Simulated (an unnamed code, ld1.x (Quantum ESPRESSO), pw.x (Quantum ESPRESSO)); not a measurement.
pw.x on fcc Au: one setting changed

Potential: PAW, ld1.x (Quantum ESPRESSO) 7.5, PBEsol; core [Kr] 4d10 4f14, reference 5s2 5p6 5d10 6s1 6p0; waves: 5s (bound): rcut 1.20, rcutus 1.40 bohr; 6s (bound): rcut 1.20, rcutus 1.40 bohr; 5p (bound): rcut 1.75, rcutus 1.85 bohr; 6p (bound, empty): rcut 1.75, rcutus 1.85 bohr; 5d (bound): rcut 2.00, rcutus 2.15 bohr; 5d channel at -0.3 Ry: rcut 2.00, rcutus 2.15 bohr; local part: all-electron potential smoothed inside 1.65 bohr (lloc = -2); core correction: Bessel-smoothed model core inside 0.80 bohr; augmentation: PSQ, inside the norm-conserving radii.

The reference run (k-mesh 14³, cutoffs 75/600 Ry, Fermi–Dirac 0.01 Ry, mixing_beta 0.4, conv_thr 1e-9, no spin) gives -0.88 GPa at 17.095 Å³/atom, where all-electron LAPW gives -0.81 GPa. This run, with its own iteration cap, changes k-mesh shift to 1.

```
&control
  calculation='scf', prefix='x', pseudo_dir='./', outdir='./tmp', tstress=.true., disk_io='none'
/
&system
  ibrav=0, nat=1, ntyp=1, ecutwfc=75, ecutrho=600, nbnd=18,
  occupations='smearing', smearing='fd', degauss=0.01
/
&electrons
  conv_thr=1e-09, mixing_beta=0.4, electron_maxstep=60
/
ATOMIC_SPECIES
Au 1.0 Au.UPF
CELL_PARAMETERS angstrom
  0.00000000 2.04462203 2.04462203
  2.04462203 0.00000000 2.04462203
  2.04462203 2.04462203 0.00000000
ATOMIC_POSITIONS crystal
Au 0.0000 0.0000 0.0000
K_POINTS automatic
14 14 14 1 1 1
```

```bash
pw.x < Au.scf.in > Au.scf.out
```

**Question.** How does the run end?

**Answer.** It converges in 8 iterations; the free energy moves by -1.4 meV/atom and the pressure by +0.00 GPa.

```
Message from routine setup:
     using ibrav=0 with symmetry is DISCOURAGED, use correct ibrav instead
     lattice parameter (alat)  =       5.4642  a.u.
     unit-cell volume          =     115.3628 (a.u.)^3
     number of electrons       =        19.00
     number of Kohn-Sham states=           18
     kinetic-energy cutoff     =      75.0000  Ry
     charge density cutoff     =     600.0000  Ry
     scf convergence threshold =      1.0E-09
     Exchange-correlation= SLA  PW   PSX  PSC
     number of k points=   280  Fermi-Dirac smearing, width (Ry)=  0.0100
     iteration #  1     ecut=    75.00 Ry     beta= 0.40
     total energy              =    -952.21227612 Ry
     estimated scf accuracy    <       0.09646501 Ry
     iteration #  2     ecut=    75.00 Ry     beta= 0.40
     total energy              =    -952.22516319 Ry
     estimated scf accuracy    <       0.00325361 Ry
     iteration #  3     ecut=    75.00 Ry     beta= 0.40
     total energy              =    -952.22545288 Ry
     estimated scf accuracy    <       0.00117830 Ry
     iteration #  4     ecut=    75.00 Ry     beta= 0.40
     total energy              =    -952.22552090 Ry
     estimated scf accuracy    <       0.00003772 Ry
     iteration #  5     ecut=    75.00 Ry     beta= 0.40
     total energy              =    -952.22553643 Ry
     estimated scf accuracy    <       0.00000248 Ry
     iteration #  6     ecut=    75.00 Ry     beta= 0.40
     total energy              =    -952.22553712 Ry
     estimated scf accuracy    <       0.00000003 Ry
     iteration #  7     ecut=    75.00 Ry     beta= 0.40
     total energy              =    -952.22553715 Ry
     estimated scf accuracy    <          5.4E-09 Ry
     iteration #  8     ecut=    75.00 Ry     beta= 0.40
     the Fermi energy is    19.8495 ev
!    total energy              =    -952.22553716 Ry
     estimated scf accuracy    <          3.0E-10 Ry
     smearing contrib. (-TS)   =      -0.00126365 Ry
     convergence has been achieved in   8 iterations
          total   stress  (Ry/bohr**3)                   (kbar)     P=       -8.76
     Message from routine punch:
     Nothing written, as per user request (disk_io='none')
```

The run took about 60 s on one core of a shared host (Neoverse-V2, 96 threads, 742 GiB, load 39).
